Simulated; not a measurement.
Computed with DFT PBE, scalar-relativistic, plane waves, PAW. Several structures of Y₂Si₃O were relaxed, and the powder pattern of one of them was computed from 10° to 70° in 2θ (λ = 1.5406 Å; lines under 1 % are left out).

Cu Kα1 powder pattern (kinematic, no thermal factors).
```json
{"2θ (°)": "22.61", "relative intensity": "5"}
{"2θ (°)": "25.94", "relative intensity": "32"}
{"2θ (°)": "34.68", "relative intensity": "100"}
{"2θ (°)": "45.75", "relative intensity": "33"}
{"2θ (°)": "46.18", "relative intensity": "11"}
{"2θ (°)": "51.62", "relative intensity": "4"}
{"2θ (°)": "53.34", "relative intensity": "5"}
{"2θ (°)": "53.72", "relative intensity": "9"}
{"2θ (°)": "58.66", "relative intensity": "21"}
{"2θ (°)": "67.03", "relative intensity": "20"}
```

Question: Which structure gives it?
A.

```cif
data_structure
_symmetry_space_group_name_H-M 'C2/m'
_symmetry_Int_Tables_number 12
_cell_length_a 9.1240
_cell_length_b 3.4311
_cell_length_c 7.6319
_cell_angle_alpha 90.000
_cell_angle_beta 96.283
_cell_angle_gamma 90.000
_cell_volume 237.49
loop_
_atom_site_label
_atom_site_type_symbol
_atom_site_symmetry_multiplicity
_atom_site_Wyckoff_symbol
_atom_site_fract_x
_atom_site_fract_y
_atom_site_fract_z
_atom_site_occupancy
Y1 Y 4 i 0.94200 0.50000 0.78901 1
Si1 Si 4 i 0.79100 0.50000 0.40211 1
Si2 Si 2 c 0.00000 0.00000 0.50000 1
O1 O 2 a 0.00000 0.00000 0.00000 1
```

B.

```cif
data_structure
_symmetry_space_group_name_H-M 'P-3m1'
_symmetry_Int_Tables_number 164
_cell_length_a 4.0357
_cell_length_b 4.0357
_cell_length_c 7.3237
_cell_angle_alpha 90.000
_cell_angle_beta 90.000
_cell_angle_gamma 120.000
_cell_volume 103.30
loop_
_atom_site_label
_atom_site_type_symbol
_atom_site_symmetry_multiplicity
_atom_site_Wyckoff_symbol
_atom_site_fract_x
_atom_site_fract_y
_atom_site_fract_z
_atom_site_occupancy
Y1 Y 2 d 0.66667 0.33333 0.82246 1
Si1 Si 2 d 0.66667 0.33333 0.41268 1
Si2 Si 1 b 0.00000 0.00000 0.50000 1
O1 O 1 a 0.00000 0.00000 0.00000 1
```

C.

```cif
data_structure
_symmetry_space_group_name_H-M 'P-6m2'
_symmetry_Int_Tables_number 187
_cell_length_a 3.9629
_cell_length_b 3.9629
_cell_length_c 7.8574
_cell_angle_alpha 90.000
_cell_angle_beta 90.000
_cell_angle_gamma 120.000
_cell_volume 106.87
loop_
_atom_site_label
_atom_site_type_symbol
_atom_site_symmetry_multiplicity
_atom_site_Wyckoff_symbol
_atom_site_fract_x
_atom_site_fract_y
_atom_site_fract_z
_atom_site_occupancy
Y1 Y 2 h 0.33333 0.66667 0.24712 1
Si1 Si 1 f 0.66667 0.33333 0.50000 1
Si2 Si 1 a 0.00000 0.00000 0.00000 1
Si3 Si 1 b 0.00000 0.00000 0.50000 1
O1 O 1 e 0.66667 0.33333 0.00000 1
```

D.

```cif
data_structure
_symmetry_space_group_name_H-M 'P-4m2'
_symmetry_Int_Tables_number 115
_cell_length_a 3.4045
_cell_length_b 3.4045
_cell_length_c 9.3407
_cell_angle_alpha 90.000
_cell_angle_beta 90.000
_cell_angle_gamma 90.000
_cell_volume 108.27
loop_
_atom_site_label
_atom_site_type_symbol
_atom_site_symmetry_multiplicity
_atom_site_Wyckoff_symbol
_atom_site_fract_x
_atom_site_fract_y
_atom_site_fract_z
_atom_site_occupancy
Y1 Y 2 g 0.00000 0.50000 0.75768 1
Si1 Si 1 b 0.50000 0.50000 0.00000 1
Si2 Si 2 g 0.00000 0.50000 0.44990 1
O1 O 1 a 0.00000 0.00000 0.00000 1
```

Answer: C. Its strongest line, at 2θ = 34.68°, has d = λ/(2 sin θ) = 2.585 Å and is the (1 0 2) reflection of the conventional P-6m2 cell with a = 3.963 Å, c = 7.857 Å. The others have their strongest lines at 37.4° (A); 35.5° (B); 27.9° (D).

The cells needn't be stable.
